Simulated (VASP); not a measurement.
# Settings for Si: gap renormalisation by electron-phonon coupling

Si, Fd-3m (no. 227), 2 atoms in the cell. PBEsol, electron-phonon self-energy by perturbation theory (Fan-Migdal and Debye-Waller); PAW potentials Si (PBE set). VASP 6.6.1.

Wanted: zero-point change of the fundamental gap within 12 %; change of the fundamental gap at 300 K within 12 %.

The series start from Empty bands in the sum (ELPH_NBANDS): all (-2); Cutoff of the last step (eV), with NGX, NGY, NGZ typed as the potential's grid: 320; Dense mesh (KPOINTS_ELPH): 5x5x5; ELPH_SELFEN_DELTA: 0.01; SCF mesh of the last step: 6x6x6; Supercell: 2x2x2; KPOINTS_OPT_MODE: 2. Each series keeps the choices made before it, and each single choice may use up half of a tolerance.

## Empty bands in the sum (ELPH_NBANDS)

| Empty bands in the sum (ELPH_NBANDS) | Zero-point change of the fundamental gap (meV) | Change of the fundamental gap at 300 K (meV) | Time of the last step (s) |
|---|---|---|---|
| 8 per atom | -71.3 | -93.69 | 3.2 |
| 25 per atom | -62.52 | -73.83 | 4.0 |
| 80 per atom | -77.27 | -122.4 | 6.3 |
| all (-2) (reference) | -76.19 | -112.9 | 16 |

Chosen: all (-2); the one before it in the list is off by more than half of the tolerance.

## Cutoff of the last step (eV), with NGX, NGY, NGZ typed as the potential's grid

| Cutoff of the last step (eV), with NGX, NGY, NGZ typed as the potential's grid | Zero-point change of the fundamental gap (meV) | Change of the fundamental gap at 300 K (meV) | Time of the last step (s) |
|---|---|---|---|
| 170 | -64.47 | -81.98 | 6.3 |
| 200 | -75.92 | -112 | 8.0 |
| 240 | -76.98 | -113.7 | 10 |
| 280 | -72.46 | -101.7 | 12 |
| 320 (reference) | -76.19 | -112.9 | 16 |

Chosen: 320; the next looser run is off by more than half of the tolerance, so convergence isn't shown beyond this value.

## Dense mesh (KPOINTS_ELPH)

| Dense mesh (KPOINTS_ELPH) | Zero-point change of the fundamental gap (meV) | Change of the fundamental gap at 300 K (meV) | Time of the last step (s) |
|---|---|---|---|
| 3x3x3 | -159.6 | -166.2 | 8.5 |
| 4x4x4 | -102.5 | -136.2 | 14 |
| 5x5x5 | -76.19 | -112.9 | 16 |
| 6x6x6 | -77.4 | -135 | 18 |
| 8x8x8 | -62.45 | -115.4 | 46 |
| 10x10x10 | -59.43 | -116.7 | 85 |
| 13x13x13 (reference) | -58.87 | -117.6 | 161 |

Chosen: 10x10x10, the loosest value from which every tighter one stays within half of the tolerance.

## ELPH_SELFEN_DELTA

| ELPH_SELFEN_DELTA | Zero-point change of the fundamental gap (meV) | Change of the fundamental gap at 300 K (meV) | Time of the last step (s) |
|---|---|---|---|
| 0.2 | -53.2 | -105.5 | 76 |
| 0.1 | -56.06 | -111.2 | 77 |
| 0.05 | -57.93 | -114.5 | 74 |
| 0.02 | -59.16 | -116.3 | 71 |
| 0.01 (reference) | -59.43 | -116.7 | 85 |

Chosen: 0.1.

## SCF mesh of the last step

| SCF mesh of the last step | Zero-point change of the fundamental gap (meV) | Change of the fundamental gap at 300 K (meV) | Time of the last step (s) |
|---|---|---|---|
| 3x3x3 | -54.82 | -108.8 | 66 |
| 4x4x4 | -55.6 | -110.3 | 83 |
| 5x5x5 | -55.92 | -110.9 | 77 |
| 6x6x6 | -56.06 | -111.2 | 77 |
| 8x8x8 (reference) | -56.14 | -111.3 | 87 |

Chosen: 3x3x3.

## Supercell

| Supercell | Zero-point change of the fundamental gap (meV) | Change of the fundamental gap at 300 K (meV) | Time of the last step (s) |
|---|---|---|---|
| 2x2x2 | -54.82 | -108.8 | 66 |
| 3x3x3 | -53.02 | -86.39 | 72 |
| 4x4x4 (reference) | -51.93 | -82.86 | 80 |

Chosen: 3x3x3.

## KPOINTS_OPT_MODE

| KPOINTS_OPT_MODE | Zero-point change of the fundamental gap (meV) | Change of the fundamental gap at 300 K (meV) | Time of the last step (s) |
|---|---|---|---|
| 2 | -53.02 | -86.39 | 72 |
| 1 | -53.02 | -86.39 | 73 |

Chosen: 2; no other choice that stays within half of the tolerance saves 30 % of the time.

## All choices together

| Input | Zero-point change of the fundamental gap (meV) | Change of the fundamental gap at 300 K (meV) | Time of the last step (s) |
|---|---|---|---|
| explicit switches alone: default bands, mesh and broadening (naive) | -72.79 | -85.47 | 2.7 |
| chosen settings | -53.02 | -86.39 | 72 |
| reference settings throughout | -55.98 | -89.72 | 173 |

The chosen settings stay within the tolerance of the reference run, but the reference itself isn't shown to be converged in: Cutoff of the last step (eV), with NGX, NGY, NGZ typed as the potential's grid.

## The input

INCAR.step1:
```
ALGO = Normal
EDIFF = 1E-8
EDIFFG = -0.001
EFERMI = MIDGAP
ENCUT = 320
GGA = PS
IBRION = 2
ISIF = 3
ISMEAR = 0
LASPH = T
LCHARG = F
LREAL = F
LWAVE = F
NELM = 100
NSW = 60
PREC = Accurate
SIGMA = 0.01
```

INCAR.step2:
```
ALGO = Normal
EDIFF = 1E-7
EFERMI = MIDGAP
ELPH_POT_GENERATE = T
ELPH_POT_LATTICE = 0.0000000000 2.7170653880 2.7170653880 2.7170653880 0.0000000000 2.7170653880 2.7170653880 2.7170653880 0.0000000000
ENCUT = 320
GGA = PS
IBRION = 6
ISMEAR = 0
KPAR = 2
LASPH = T
LCHARG = F
LREAL = F
LWAVE = F
NELM = 100
NFREE = 2
NSW = 1
POTIM = 0.015
PREC = Accurate
SIGMA = 0.01
```

INCAR.step3:
```
ALGO = Normal
EDIFF = 1E-8
EFERMI = MIDGAP
ELPH_IGNORE_IMAG_PHONONS = T
ELPH_MODE = RENORM
ELPH_NBANDS = -2
ELPH_SELFEN_DELTA = 0.1
ELPH_SELFEN_TEMPS = 0 100 200 300 400 500 600
ENCUT = 320
GGA = PS
ISMEAR = 0
KPAR = 8
KPOINTS_OPT_MODE = 2
LASPH = T
LCHARG = F
LREAL = F
LWAVE = F
NELM = 100
PREC = Accurate
SIGMA = 0.01
```

KPOINTS.step1:
```
k-points
0
Gamma
  10 10 10
```

KPOINTS.step2:
```
Automatic mesh
0
Gamma
  2 2 2
  0 0 0
```

KPOINTS.step3:
```
Automatic mesh
0
Gamma
  3 3 3
  0 0 0
```

KPOINTS_ELPH:
```
Automatic mesh
0
Gamma
  10 10 10
  0 0 0
```

POSCAR.step1:
```
Si
1.0
    0.0000000000      2.7218511865      2.7218511865
    2.7218511865      0.0000000000      2.7218511865
    2.7218511865      2.7218511865      0.0000000000
Si
2
Direct
    0.5000000000      0.5000000000      0.5000000000
    0.7500000000      0.7500000000      0.7500000000
```

POSCAR.step2:
```
Si
 1.0000000000000000
     0.0000000000000000    8.1511961639773602    8.1511961639773602
     8.1511961639773602    0.0000000000000000    8.1511961639773602
     8.1511961639773602    8.1511961639773602    0.0000000000000000
 Si
  54
Direct
  0.1666666666666667  0.1666666666666667  0.1666666666666667
  0.1666666666666667  0.1666666666666667  0.4999999999999998
  0.1666666666666665  0.1666666666666665  0.8333333333333335
  0.1666666666666667  0.4999999999999998  0.1666666666666667
  0.1666666666666665  0.4999999999999998  0.5000000000000000
  0.1666666666666663  0.4999999999999995  0.8333333333333337
  0.1666666666666665  0.8333333333333335  0.1666666666666668
  0.1666666666666665  0.8333333333333335  0.5000000000000000
  0.1666666666666667  0.8333333333333334  0.8333333333333333
  0.4999999999999998  0.1666666666666667  0.1666666666666667
  0.4999999999999998  0.1666666666666665  0.5000000000000000
  0.4999999999999995  0.1666666666666663  0.8333333333333337
  0.4999999999999999  0.4999999999999999  0.1666666666666666
  0.4999999999999999  0.4999999999999999  0.4999999999999999
  0.4999999999999997  0.4999999999999997  0.8333333333333335
  0.4999999999999998  0.8333333333333336  0.1666666666666667
  0.4999999999999998  0.8333333333333335  0.5000000000000002
  0.4999999999999997  0.8333333333333331  0.8333333333333335
  0.8333333333333335  0.1666666666666665  0.1666666666666668
  0.8333333333333336  0.1666666666666666  0.4999999999999999
  0.8333333333333335  0.1666666666666668  0.8333333333333331
  0.8333333333333336  0.4999999999999998  0.1666666666666667
  0.8333333333333335  0.4999999999999998  0.5000000000000002
  0.8333333333333331  0.4999999999999997  0.8333333333333335
  0.8333333333333335  0.8333333333333335  0.1666666666666668
  0.8333333333333335  0.8333333333333335  0.5000000000000002
  0.8333333333333333  0.8333333333333333  0.8333333333333334
  0.2500000000000000  0.2500000000000000  0.2500000000000000
  0.2499999999999998  0.2499999999999998  0.5833333333333335
  0.2500000000000000  0.2500000000000000  0.9166666666666666
  0.2500000000000001  0.5833333333333335  0.2499999999999999
  0.2499999999999997  0.5833333333333330  0.5833333333333336
  0.2500000000000000  0.5833333333333337  0.9166666666666666
  0.2500000000000000  0.9166666666666666  0.2500000000000000
  0.2499999999999999  0.9166666666666666  0.5833333333333334
  0.2499999999999998  0.9166666666666664  0.9166666666666669
  0.5833333333333336  0.2500000000000001  0.2499999999999999
  0.5833333333333330  0.2499999999999997  0.5833333333333336
  0.5833333333333337  0.2500000000000000  0.9166666666666666
  0.5833333333333335  0.5833333333333335  0.2500000000000000
  0.5833333333333333  0.5833333333333333  0.5833333333333334
  0.5833333333333335  0.5833333333333335  0.9166666666666669
  0.5833333333333335  0.9166666666666666  0.2500000000000000
  0.5833333333333335  0.9166666666666669  0.5833333333333331
  0.5833333333333336  0.9166666666666665  0.9166666666666667
  0.9166666666666666  0.2500000000000000  0.2500000000000000
  0.9166666666666665  0.2499999999999998  0.5833333333333335
  0.9166666666666664  0.2499999999999998  0.9166666666666669
  0.9166666666666666  0.5833333333333335  0.2500000000000000
  0.9166666666666667  0.5833333333333334  0.5833333333333333
  0.9166666666666664  0.5833333333333335  0.9166666666666669
  0.9166666666666666  0.9166666666666666  0.2500000000000000
  0.9166666666666664  0.9166666666666664  0.5833333333333336
  0.9166666666666666  0.9166666666666666  0.9166666666666666
```

Commands (each step's output is kept before the next begins):
```
cat potpaw_PBE.64/Si/POTCAR > POTCAR
cp INCAR.step1 INCAR
cp KPOINTS.step1 KPOINTS
cp POSCAR.step1 POSCAR
mpirun -np 8 vasp_std > vasp.out
cp CONTCAR POSCAR
cp INCAR.step2 INCAR
cp KPOINTS.step2 KPOINTS
cp POSCAR.step2 POSCAR
mpirun -np 8 vasp_std > vasp.out
cp CONTCAR_ELPH POSCAR
cp INCAR.step3 INCAR
cp KPOINTS.step3 KPOINTS
mpirun -np 8 vasp_std > vasp.out
```

Limits: Points of the mesh where the interpolated phonons come out imaginary (near Gamma, with a small supercell) are skipped; the gap is that between points of the mesh, which can miss the true band edges.

The chosen input took VASP 6.6.1 814 s on 8 cores (Intel Xeon 6975P-C (Granite Rapids)), a shared host.

## An input that fails: cutoff changed after the potential, grids differ

VASP's message: error: fft grid from phelel 24 24 24 different from wf 18 18 18.

Changes against the starting input:
```
(step 3)
- ENCUT = 320
+ ENCUT = 192
```
